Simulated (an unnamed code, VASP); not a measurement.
One calculation of BaZrO3, two programs

```
CELL_PARAMETERS angstrom
4.18066 0.00000 0.00000
0.00000 4.18066 0.00000
0.00000 0.00000 4.18066
ATOMIC_POSITIONS crystal
Ba 0.00000 0.00000 0.00000
Zr 0.50000 0.50000 0.50000
O 0.50000 0.50000 0.00000
O 0.50000 0.00000 0.50000
O 0.00000 0.50000 0.50000
```

The cell was built by a generator and isn't the measured one.

Alike in both runs: functional PBEsol; k mesh 6 × 6 × 6; occupations gaussian, width 0.02 eV; no spin polarisation.

The unnamed code relaxed the structure, and its values are those at the end. VASP's run is a single point on that final structure, the one shown.

|  | VASP | unnamed code |
| --- | --- | --- |
| version | VASP 6.6.1 | unnamed code |
| potentials or method | VASP PAW PBE potentials, release 64 (Ba_sv, Zr_sv, O) | scalar-relativistic, plane waves, PAW |
| plane-wave cutoff (eV) | 520 | 420 |
| valence electrons in the cell | 40 | 40 |

VASP gave:

```
gap on the k mesh at the Fermi level (eV) : 3.12
least direct gap on the mesh (eV)         : 3.33
pressure (GPa)                            : 1.2
```

Question: Estimate the unnamed code's values.

Answer: gap on the k mesh at the Fermi level (eV): 3.17; least direct gap on the mesh (eV): 3.36; pressure (GPa): 0.0.

The functional is the same, so the differences come from potentials, cutoffs and numerics.

Caveats: the PAW data sets were made with another functional, which shifts forces and pressure a little (VASP); spin-orbit coupling is left out, which moves the levels of the heavy elements. As with any semilocal functional, this PBEsol gap is likely too small. A k mesh can miss the band edges.

Cost of the runs:

|  | unnamed code | VASP |
| --- | --- | --- |
| wall time | 10 s | not given |
| run on | 4 threads | 1 core |
| processor | Intel Xeon at 2.7 GHz | Intel Xeon Platinum 8259CL (Skylake/Cascade Lake) |
| launch command | `dft run input.yaml --threads 4 --pin off --max-ram 8192MiB --backend cpu --events-out ev --progress --plain --runs-dir out` | `mpirun -np 1 vasp_std > vasp.out` |

Each time is that of a single run on a host shared with other jobs, which can slow it. The unnamed code's time covers its whole relaxation, of 7 steps. The unnamed code was a development build. These times show the scale of the cost.
